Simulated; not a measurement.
P started on a F site in rocksalt LiF, 64 atoms, charge +1

Theory: DFT, PBEsol, PAW, plane waves.

Command:

```sh
dft run in.yaml --threads 7 --pin off --max-ram 13300MiB --runs-dir r --events-out ev --progress --plain
```

The input less its lattice and atoms (starting moments on atoms near the defect: 1 μB in all):

```yaml
crystal:
  symmetry: { detect: false }
kpoints:
  mp_grid: { grid: [1, 1, 1], shift: [0.25, 0.25, 0.25] }
hamiltonian:
  xc: pbesol
total_charge: 1
magnetization:
  spin_polarized: true
scf:
  occupations: { method: fermi_dirac, width: 0.01 }
relax:
  f_tol: 0.03
  max_steps: 80
  escape_saddle: false
  adjacent_minimum: "off"
output:
  forces: true
  eigenvalues: true
  populations: true
  charged_corrections: { epsilon: 9 }
```

Start:

```
F P Li
1.0
     8.01519    0.00000    0.00000
     0.00000    8.01519    0.00000
     0.00000    0.00000    8.01519
F P Li
31 1 32
Cartesian
  1.9741 0.0265 0.0110
  2.0820 0.0061 3.9939
  1.9867 3.9765 0.0044
  6.0042 7.9913 0.0021
  6.0157 7.9829 3.9847
  6.0171 4.0386 8.0027
  5.9939 3.9878 3.9943
  0.0024 1.9964 0.0473
  8.0119 2.0238 4.0351
  0.0046 6.0073 7.9775
  8.0045 6.0362 3.9903
  4.0171 2.0080 0.0066
  3.9970 2.0227 4.0089
  4.0552 5.9987 8.0130
  3.9750 6.0081 4.0133
  0.0277 0.0207 1.9844
  0.0009 8.0028 6.0096
  0.0126 3.9968 2.0063
  7.9843 3.9977 6.0064
  4.0070 0.0113 2.0084
  4.0370 7.9944 6.0044
  4.0002 4.0277 2.0075
  4.0007 4.0088 6.0086
  2.0516 2.0064 2.0001
  2.0086 1.9802 6.0169
  1.9998 5.9879 1.9856
  2.0066 6.0485 6.0032
  6.0138 2.0192 1.9929
  5.9984 1.9744 6.0241
  6.0294 6.0252 2.0162
  5.9845 5.9860 6.0531
  2.0237 4.0206 4.0109
  8.0120 8.0086 8.0101
  0.0054 0.0042 3.9847
  8.0042 3.9817 7.9795
  0.0037 4.0410 3.9877
  3.9847 8.0141 8.0060
  4.0092 0.0094 3.9895
  4.0468 4.0389 0.0239
  4.0245 3.9799 4.0021
  2.0003 1.9982 0.0028
  1.9902 1.9991 3.9924
  2.0345 5.9758 7.9686
  1.9941 6.0173 3.9861
  5.9547 2.0162 7.9820
  5.9996 2.0494 4.0131
  6.0462 5.9786 0.0491
  6.0042 6.0073 4.0338
  1.9809 0.0114 2.0037
  2.0133 0.0071 5.9832
  1.9848 4.0012 2.0008
  2.0065 4.0011 5.9826
  6.0137 0.0412 2.0079
  6.0172 0.0085 5.9981
  6.0214 3.9856 2.0114
  5.9747 3.9712 6.0308
  8.0107 1.9991 2.0121
  0.0249 2.0297 6.0288
  8.0151 6.0125 1.9887
  7.9936 6.0371 5.9833
  4.0406 2.0124 2.0070
  4.0002 2.0008 5.9881
  4.0342 5.9882 1.9828
  3.9868 6.0217 6.0202
```

Steps:

```
 step  energy less the first (eV)  largest force component (eV/Å)
start                       0.000                           4.079
    1                      -2.119                           2.369
    2                      -3.295                           0.168
    3                      -3.382                           0.014
```

A structure on the way, about -3.30 eV from the start:

```
F P Li
1.0
     8.01519    0.00000    0.00000
     0.00000    8.01519    0.00000
     0.00000    0.00000    8.01519
F P Li
31 1 32
Cartesian
  2.0023 8.0144 8.0092
  2.0165 0.0024 4.0071
  1.9976 4.0058 8.0098
  6.0151 8.0122 8.0131
  6.0109 0.0012 4.0044
  6.0170 4.0115 8.0139
  6.0221 3.9997 3.9978
  8.0047 1.9931 8.0145
  7.9865 1.9661 4.0030
  8.0061 6.0233 8.0120
  7.9845 6.0479 4.0043
  4.0205 1.9927 8.0118
  4.0449 1.9768 4.0082
  4.0162 6.0198 8.0114
  4.0370 6.0385 4.0075
  8.0100 8.0149 1.9931
  8.0042 0.0000 6.0156
  7.9881 4.0097 1.9692
  7.9845 4.0084 6.0371
  4.0166 8.0132 1.9912
  4.0200 8.0151 6.0190
  4.0404 4.0086 1.9673
  4.0413 4.0058 6.0442
  2.0048 1.9693 1.9676
  2.0001 1.9689 6.0449
  2.0034 6.0458 1.9663
  2.0021 6.0460 6.0449
  6.0133 1.9916 1.9904
  6.0173 1.9923 6.0206
  6.0125 6.0252 1.9935
  6.0127 6.0204 6.0159
  2.0214 4.0136 4.0057
  7.9938 8.0115 8.0080
  7.9420 8.0138 4.0055
  7.9539 4.0103 8.0106
  7.7444 4.0191 3.9948
  4.0287 8.0112 8.0111
  4.0658 0.0031 4.0040
  4.0762 4.0129 0.0016
  4.3074 3.9966 3.9970
  2.0038 1.9378 8.0129
  1.9825 1.7220 3.9986
  2.0047 6.0772 8.0118
  1.9992 6.2999 4.0019
  6.0128 1.9747 8.0079
  6.0213 1.9425 4.0103
  6.0125 6.0350 8.0111
  6.0106 6.0832 4.0086
  1.9997 8.0130 1.9315
  2.0002 8.0146 6.0706
  1.9936 4.0127 1.7131
  2.0094 4.0103 6.2909
  6.0132 0.0028 1.9787
  6.0133 0.0023 6.0321
  6.0176 3.9997 1.9359
  6.0155 4.0040 6.0770
  7.9769 1.9590 1.9539
  7.9821 1.9674 6.0534
  7.9701 6.0571 1.9575
  7.9734 6.0534 6.0516
  4.0456 1.9548 1.9572
  4.0410 1.9607 6.0501
  4.0507 6.0572 1.9595
  4.0466 6.0552 6.0480
```

End:

```xyz
64
Lattice="8.0152 0.0000 0.0000 0.0000 8.0152 0.0000 0.0000 0.0000 8.0152" Properties=species:S:1:pos:R:3 pbc="T T T"
F     2.0045    8.0150    8.0116
F     2.0057    8.0150    4.0046
F     2.0053    4.0078    8.0123
F     6.0127    0.0002    8.0121
F     6.0124    0.0000    4.0042
F     6.0129    4.0078    8.0118
F     6.0150    4.0082    4.0047
F     0.0073    2.0100    8.0118
F     8.0104    1.9970    4.0037
F     0.0071    6.0055    8.0116
F     8.0098    6.0188    4.0040
F     4.0027    2.0099    8.0120
F     4.0167    1.9973    4.0042
F     4.0027    6.0056    8.0118
F     4.0158    6.0180    4.0043
F     0.0071    0.0001    2.0065
F     0.0070    0.0002    6.0018
F     8.0101    4.0078    1.9933
F     8.0102    4.0080    6.0151
F     4.0025    0.0001    2.0064
F     4.0027    0.0002    6.0023
F     4.0162    4.0079    1.9937
F     4.0163    4.0080    6.0150
F     2.0046    1.9971    1.9937
F     2.0046    1.9967    6.0154
F     2.0046    6.0188    1.9931
F     2.0047    6.0180    6.0147
F     6.0127    2.0101    2.0066
F     6.0131    2.0100    6.0021
F     6.0125    6.0055    2.0065
F     6.0129    6.0058    6.0021
P     2.0092    4.0069    4.0055
Li    7.9970    0.0002    8.0115
Li    7.9557    0.0003    4.0044
Li    7.9568    4.0077    8.0118
Li    7.7288    4.0088    4.0031
Li    4.0280    0.0004    8.0117
Li    4.0673    8.0151    4.0047
Li    4.0680    4.0076    8.0119
Li    4.3020    4.0079    4.0029
Li    2.0050    1.9443    8.0120
Li    2.0004    1.7131    4.0017
Li    2.0051    6.0710    8.0109
Li    2.0012    6.3014    4.0030
Li    6.0123    1.9848    8.0118
Li    6.0136    1.9445    4.0043
Li    6.0120    6.0309    8.0114
Li    6.0117    6.0710    4.0045
Li    2.0053    0.0005    1.9404
Li    2.0052    8.0148    6.0672
Li    2.0026    4.0079    1.7108
Li    2.0033    4.0092    6.2991
Li    6.0122    0.0003    1.9811
Li    6.0125    0.0003    6.0275
Li    6.0136    4.0079    1.9409
Li    6.0132    4.0075    6.0674
Li    8.0047    1.9926    1.9885
Li    8.0052    1.9927    6.0195
Li    8.0045    6.0237    1.9881
Li    8.0048    6.0231    6.0194
Li    4.0197    1.9928    1.9896
Li    4.0194    1.9929    6.0188
Li    4.0195    6.0230    1.9893
Li    4.0195    6.0224    6.0188
```

Self-consistency was reached.

Time: 38 s of wall time on 7 threads of a Neoverse-V2 processor, on a host shared with other runs; peak host memory 1.6 GiB.

Task: How much energy did the relaxation gain, and which atom moved most?

Result: 3.38 eV in 3 steps, from a start with small random displacements; atom 52 (Li) moved 0.32 Å, the median atom 0.04 Å (drift of the whole cell removed).

The moment started at 1 μB and ended at 3.0 μB; no other spin state is shown. The one k point has no symmetry partners, which can distort the end along one axis.
